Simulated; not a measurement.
## What a trial cell of RbCaH3 relaxes into

Method: DFT PBE, scalar-relativistic, plane waves, PAW. Cutoff 420 eV, Γ-centred k mesh, Gaussian smearing, no spin polarisation in the final step.

This is the end of a relaxation of cell and atoms.

```
CELL_PARAMETERS angstrom
3.16448 1.82701 6.09394
-3.16448 1.82701 6.09394
0.00000 -3.65403 6.09394
ATOMIC_POSITIONS crystal
Rb 0.63165 0.63165 0.63165
Rb 0.36835 0.36835 0.36835
Ca 0.84310 0.84310 0.84310
Ca 0.15690 0.15690 0.15690
H 0.82924 0.01375 0.45181
H 0.01375 0.45181 0.82924
H 0.45181 0.82924 0.01375
H 0.17076 0.98625 0.54819
H 0.98625 0.54819 0.17076
H 0.54819 0.17076 0.98625
```

Formation energies are uncorrected and refer to the elements' standard structures at the same level (H₂ as a molecule).

(1) What space group does it have?

(2) How far does it lie from the elements in energy?

(3) Is it a metal?

Results:

(1) R-3 (No. 148). Conventional cell: a = 6.329 Å, c = 18.282 Å. Rb is coordinated by 3 H at 2.83 Å and 3 H at 3.04 Å; Ca has 6 H at 2.29–2.31 Å; H has 2 Ca at 2.29–2.31 Å.

(2) -0.349 eV/atom.

(3) No, the gap on the 6×6×6 mesh is 3.49 eV.

The final run used a 6×6×6 mesh on its 10-atom cell and 0.02 eV smearing. The cell came from a trial start, so RbCaH3 may not exist in this structure.

Cost: 3 runs of about 2.1 core-minutes in all, on Intel Xeon Platinum 8259CL (Skylake/Cascade Lake) (shared hosts).